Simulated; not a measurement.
**Relaxing CaCl**

Level of theory: DFT PBE, scalar-relativistic, plane waves, PAW. Cutoff 420 eV, Γ-centred k mesh, Gaussian smearing, no spin polarisation in the final step.

CaCl was placed on the nickel arsenide structure type (P6_3/mmc, No. 194), with Ca in place of Ni, Cl in place of As, at a guessed volume.

```
Ca Cl
1.0
     4.29175    0.00000    0.00000
    -2.14588    3.71677    0.00000
     0.00000    0.00000    6.13108
Ca Cl
2 2
Cartesian
  0.0000 0.0000 0.0000
  0.0000 0.0000 3.0655
  0.0000 2.4778 1.5328
  2.1459 1.2389 4.5983
```

Cell and atoms relax at zero pressure; the relaxation can't lower the symmetry of the start.

Energies over the elements count from the elements' standard structures at the same level (Cl₂ as a molecule), with no empirical corrections.

(1) Describe the relaxed structure.

(2) What are its volume, energy, density and gap?

Results:

(1) It keeps P6_3/mmc (No. 194), but not the shape of the type it started on. Conventional cell: a = 3.726 Å, c = 8.470 Å. Ca has 6 Cl at 3.02 Å; around Cl lie 6 Ca at 3.02 Å and 6 Cl at 3.73 Å.

Space group P6_3/mmc (No. 194). a = 3.726 Å, b = 3.726 Å, c = 8.470 Å, α = 90.00°, β = 90.00°, γ = 120.00°
```
atom site symmetry x y z
  Ca    2a      -3m.  0.0000  0.0000  0.0000
  Cl    2c      -6m2  0.3333  0.6667  0.2500
```

(2) The volume per atom is 25.46 Å³. The density is 2.46 g/cm³. The energy over the elements is -1.44 eV/atom and the gap on the 12×12×8 mesh is 0 eV (a metal).

The final run used a 12×12×8 mesh on its 4-atom cell and 0.10 eV smearing. For metals, differences of a few meV/atom aren't resolved. Symmetry constrained the relaxation, so the result can be a saddle point.

Cost: 2 runs of about 3.1 core-minutes in all, on Arm Neoverse V1 (shared hosts).